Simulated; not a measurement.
# Settings compared: H4NCl

Input:

```yaml
crystal:
  lattice:
    - [3.954143, 0.0, 0.0]
    - [0.0, 3.954143, 0.0]
    - [0.0, 0.0, 3.954143]
  atoms:
    - { symbol: "N", position: [0.0, 0.0, 0.0] }
    - { symbol: Cl, position: [0.5, 0.5, 0.5] }
    - { symbol: H, position: [0.148, 0.148, 0.148] }
    - { symbol: H, position: [0.148, 0.852, 0.852] }
    - { symbol: H, position: [0.852, 0.852, 0.148] }
    - { symbol: H, position: [0.852, 0.148, 0.852] }
  symmetry: { tolerance: 0.0003 }
kpoints:
  mp_grid: { grid: [5, 5, 5], shift: [0, 0, 0] }
magnetization:
  spin_polarized: false
scf:
  occupations: { method: fermi_dirac }
hamiltonian:
  pseudopotentials: { kind: paw }
  xc: pbe
basis:
  ecutwfc: 420
output:
  forces: true
  stress: true
  eigenvalues: true
```

The command:

```bash
dft run input.yaml --threads 1 --pin off --max-ram 2560MiB --backend cpu --events-out ev --progress --plain --runs-dir out
```

Origin of the cell: a known structure type with other elements, at an estimated volume, so it need not be a known compound.

The smearing width isn't typed, so it takes its default of 0.1 eV.

Output of this run (shortened):

```
SCF iter   1: F=—  HF=-1530.522120 eV  Δρ=8.72e-4  dr2=1.78e-4
SCF iter   2: F=—  HF=-1530.522365 eV  Δρ=4.78e-4  dr2=4.14e-5
SCF iter   3: F=—  HF=-1530.521386 eV  Δρ=1.68e-4  dr2=1.18e-5
SCF iter   4: F=—  HF=-1530.521365 eV  Δρ=5.08e-5  dr2=1.15e-6
SCF iter   5: F=—  HF=-1530.521365 eV  Δρ=1.83e-5  dr2=1.13e-7
SCF iter   6: F=-1530.521365 eV  HF=-1530.521365 eV  Δρ=6.26e-6  dr2=2.25e-8
SCF 1 converged in 6 iterations: F = -1530.521365 eV  dr2 = 2.25e-8
SCF converged after 6 iterations
Free energy (F): -1530.521365 eV
Harris-Foulkes:  -1530.521365 eV  (|F-HF|=1.38e-8)
Internal energy: -1530.521365 eV  (E = F + TS)
E sigma→0 (E₀):  -1530.521365 eV
Fermi energy:    2.610312 eV
--- Per-component energies (eV) ---
  E_band       = -108.226959
  E_kinetic    = 349.390485
  E_local      = -690.091048  (includes V_loc(G=0)·N_el)
  E_nonlocal   = 81.598388
  E_hartree    = 207.351502
  E_xc         = -202.357683
  E_vxc        = -243.622485  (∫ρ·V_xc dr)
  E_paw        = -790.066634  (= ΣΔE_a)
  E_vpaw       = -20.199018  (= ΣTr[D̂ρ^β])
  E_aug_tail   = -0.004631  (compensation charges beyond the density's cutoff)
  E_ewald      = -486.341743
  E_smearing   = -0.000000  (= −TS)
  Σ components = -1530.521365   (vs F -1530.521365, Δ=0.00e0)
--- Forces (eV/Å), atoms counted from 1 ---
  atom   1  N     -0.000000     0.000000    -0.000000
  atom   2  Cl     0.000000    -0.000000    -0.000000
  atom   3  H      0.623740     0.623740     0.623740
  atom   4  H      0.623740    -0.623740    -0.623740
  atom   5  H     -0.623740    -0.623740     0.623740
  atom   6  H     -0.623740     0.623740    -0.623740
  max |Σ_I F_I| component: 2.22e-16 eV/Å
--- Stress (GPa, compression-positive) ---
        2.794637       0.000000      -0.000000
        0.000000       2.794637      -0.000000
        0.000000      -0.000000       2.794637
  P = ⅓ Tr σ = 2.7946 GPa (27.946 kbar)
```

The same input was run again with these changes:

1. `scf.occupations.width` default → 0.2; `scf.occupations.method` fermi_dirac → methfessel_paxton
2. `scf.eigensolver.kind` default → davidson; `basis.precision` default → f64; `basis.ecutwfc` 420 → "450 eV"
3. `scf.mixing.preconditioner` default → kerker_dos; `crystal.symmetry` { tolerance: 0.0003 } → { detect: false }
4. `total_charge` default → 10; `scf.max_iter` default → 50

```tsv
run	end	SCF iterations	P (GPa)	max force component (eV/Å)	moment (μB)	ΔE(σ→0) (meV/atom)
base	converged	6	2.79	0.624	–	0
1	converged	6	2.79	0.624	–	0.00
2	converged	6	2.78	0.621	–	-1.65
3	converged	6	2.79	0.624	–	0.00
4	converged	13	–	11.977	–	–
```

Energies are compared only where functional, datasets, charge and starting cell are the same.

Not properties of the system: run 4 (a charge that the system can't hold).

Run 1: wide smearing.
Run 4: charged cell with a uniform background, whose pressure depends on convention; no spin, though holes on the anions or broken bonds may carry moments; the k mesh is coarse if the cell is a metal.

Time of the base run: 0.89 s of wall time on 1 CPU thread(s) of a shared host, from the program's own first density.
